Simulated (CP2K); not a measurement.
# How the settings of CP2K move a run on ZnS

Simulated with CP2K 2026.2. This is a test of settings. The cell was built from a prototype and was relaxed with r2SCAN in plane waves (unnamed code). Not every such cell is a known phase. All runs are without spin polarisation.

Space group P6_3/mmc (No. 194), hexagonal; conventional cell a = 3.590 Å, c = 5.880 Å, 16.40 Å³ an atom. Zn has 6 S at 2.54 Å; S has 6 Zn at 2.54 Å.

The base run uses PBE in the DZVP-MOLOPT-SR basis.

```
&GLOBAL
 PROJECT run
 RUN_TYPE ENERGY_FORCE
 PRINT_LEVEL LOW
&END GLOBAL
&FORCE_EVAL
 METHOD QS
 STRESS_TENSOR ANALYTICAL
 &DFT
  BASIS_SET_FILE_NAME BASIS_MOLOPT
  POTENTIAL_FILE_NAME GTH_POTENTIALS
  &QS
   EXTRAPOLATION USE_GUESS
  &END QS
  &MGRID
   CUTOFF 500
   REL_CUTOFF 50
  &END MGRID
  &XC
   &XC_FUNCTIONAL PBE
   &END XC_FUNCTIONAL
  &END XC
  &KPOINTS
   SCHEME MONKHORST-PACK 5 5 3
   SYMMETRY F
   FULL_GRID F
  &END KPOINTS
  &SCF
   ADDED_MOS 10
   EPS_SCF 1e-6
   MAX_SCF 80
   &DIAGONALIZATION
   &END DIAGONALIZATION
   &MIXING
    METHOD BROYDEN_MIXING
    ALPHA 0.3
   &END MIXING
   &SMEAR
    METHOD FERMI_DIRAC
    ELECTRONIC_TEMPERATURE [K] 232
   &END SMEAR
   &PRINT
    &ITERATION_INFO
    &END ITERATION_INFO
   &END PRINT
  &END SCF
  &PRINT
   &BAND_STRUCTURE
    FILE_NAME bands.bs
    ADDED_MOS 6
    &KPOINT_SET
     UNITS B_VECTOR
     SPECIAL_POINT 0.00000000 0.00000000 0.00000000
     NPOINTS 0
    &END KPOINT_SET
    &KPOINT_SET
     UNITS B_VECTOR
     SPECIAL_POINT 0.50000000 0.00000000 0.00000000
     NPOINTS 0
    &END KPOINT_SET
    &KPOINT_SET
     UNITS B_VECTOR
     SPECIAL_POINT 0.33333333 0.33333333 0.00000000
     NPOINTS 0
    &END KPOINT_SET
    &KPOINT_SET
     UNITS B_VECTOR
     SPECIAL_POINT 0.00000000 0.00000000 0.50000000
     NPOINTS 0
    &END KPOINT_SET
    &KPOINT_SET
     UNITS B_VECTOR
     SPECIAL_POINT 0.50000000 0.00000000 0.50000000
     NPOINTS 0
    &END KPOINT_SET
    &KPOINT_SET
     UNITS B_VECTOR
     SPECIAL_POINT 0.33333333 0.33333333 0.50000000
     NPOINTS 0
    &END KPOINT_SET
    &KPOINT_SET
     UNITS B_VECTOR
     SPECIAL_POINT 0.00000000 0.18489600 0.00000000
     NPOINTS 0
    &END KPOINT_SET
   &END BAND_STRUCTURE
  &END PRINT
 &END DFT
 &SUBSYS
  &CELL
   A 3.58959048 0.00000000 0.00000000
   B -1.79479524 3.10867655 0.00000000
   C 0.00000000 0.00000000 5.87999732
  &END CELL
  &COORD
   SCALED
   Zn 0.00000000 -0.00000000 -0.00000000
   Zn -0.00000000 -0.00000000 0.50000000
   S 0.33333333 0.66666667 0.25000000
   S 0.66666667 0.33333333 0.75000000
  &END COORD
  &KIND Zn
   BASIS_SET DZVP-MOLOPT-SR-GTH
   POTENTIAL GTH-PBE
  &END KIND
  &KIND S
   BASIS_SET DZVP-MOLOPT-SR-GTH
   POTENTIAL GTH-PBE
  &END KIND
 &END SUBSYS
 &PRINT
  &STRESS_TENSOR
  &END STRESS_TENSOR
  &FORCES
  &END FORCES
 &END PRINT
&END FORCE_EVAL
```

Command: `cp2k.psmp -i run.inp`. It took 17 s on 2 threads of Intel(R) Xeon(R) Platinum 8488C (Sapphire Rapids), with other jobs on the host, peak memory 0.4 GiB.

It converged with a gap of 0.37 eV and a pressure of 2.65 GPa (positive in compression). Pressures on CP2K's grid carry noise of some tenths of a GPa.

Each further run moved one setting: XC_FUNCTIONAL (functional, with the PBE potentials kept); KPOINTS (Monkhorst-Pack mesh); CUTOFF (density grid cutoff in Ry); ALPHA (mixing weight). Changes are from the base run, which isn't itself converged in every setting; energies of another Hamiltonian, functional, basis or charge aren't compared, and those at a high electronic temperature are mostly its entropy term. CP2K's gap is over the listed points.

| setting | how it ended | gap change (eV) | energy change (meV/atom) | pressure change (GPa) | time (s) |
| --- | --- | --- | --- | --- | --- |
| XC_FUNCTIONAL = BP | converged | -0.06 | – | 0.87 | 17 |
| KPOINTS = 3x3x3 | converged | -0.08 | 99.4 | 1.10 | 17 |
| CUTOFF = 120 | converged | 0.00 | -428.0 | 10.80 | 16 |
| ALPHA = 0.6 | converged | 0.00 | 0.0 | 0.00 | 16 |
| KPOINTS = 2x2x2 | converged | 0.05 | -108.5 | -0.93 | 17 |
| ALPHA = 1.5 (poor on purpose) | converged | 0.00 | 0.0 | 0.00 | 20 |

ALPHA = 0.6 changes nothing that matters here. ALPHA = 1.5 changes nothing that matters here.
